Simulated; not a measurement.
Theory: DFT PBE, scalar-relativistic, plane waves, PAW, and for the lanthanide a 4f-in-core norm-conserving potential. Settings: cutoff 770 eV, Γ-centred meshes spaced at most about 0.3 Å⁻¹, and about 0.25 Å⁻¹ or finer for metals (2π included), Gaussian smearing. No spin polarisation in the final relaxations.

These are static total energies at zero pressure.

Two forms of ErSi₂ were relaxed alike.

A.

```
Er Si
1.0
     4.09024    0.00000    0.00000
    -2.04512    3.54225    0.00000
     0.00000    0.00000    3.87683
Er Si
1 2
Direct
  0.00000 0.00000 0.00000
  0.33333 0.66667 0.50000
  0.66667 0.33333 0.50000
```

B.

```
Er Si
1.0
     4.90192    0.00000    0.00000
    -2.45096    4.24519    0.00000
     0.00000    0.00000    5.61413
Er Si
2 4
Direct
  0.33333 0.66667 0.25000
  0.66667 0.33333 0.75000
  0.33333 0.66667 0.75000
  0.66667 0.33333 0.25000
  0.00000 0.00000 0.00000
  0.00000 0.00000 0.50000
```

**Question.** Which form is favoured at zero pressure, and by what margin per atom?

**Answer.** A is lower, by 0.39 eV/atom. A has the AlB2 type, space group P6/mmm (No. 191), 18.7 Å³/atom and no gap on its mesh; B has the Ni2In type, space group P6_3/mmc (No. 194), 19.5 Å³/atom and no gap. Counting Si atoms around Er (those within 1.25 times the shortest such distance or 1.15 times the sum of covalent radii, 1.27 where that leaves under three; a plus sign parts nearer from farther groups), A has Er 12 and B has Er 5+6. A holds Si–Si nets (shortest 2.36 Å); in B the shortest Si–Si distance is 2.81 Å, near bonding range too. The denser one is the lower, and pressure would at first widen the difference. Both come from invented guesses.

Cells relaxed within their symmetry can be saddle points.

The lanthanide is trivalent by construction, without f bands, f moments or other valences.

Of two of the runs behind this (PBE cell relaxation; inputs of 3 to 6 atoms), the shorter took 3 min of wall time and the longer 5.3 min, on one thread of Intel Xeon at 2.5 GHz (Skylake/Cascade Lake). Launch command: `dft run input.yaml --threads 1 --pin off --max-ram 2560MiB --backend cpu --events-out ev --progress --plain --runs-dir out`. The hosts were shared, and the program was a development build.
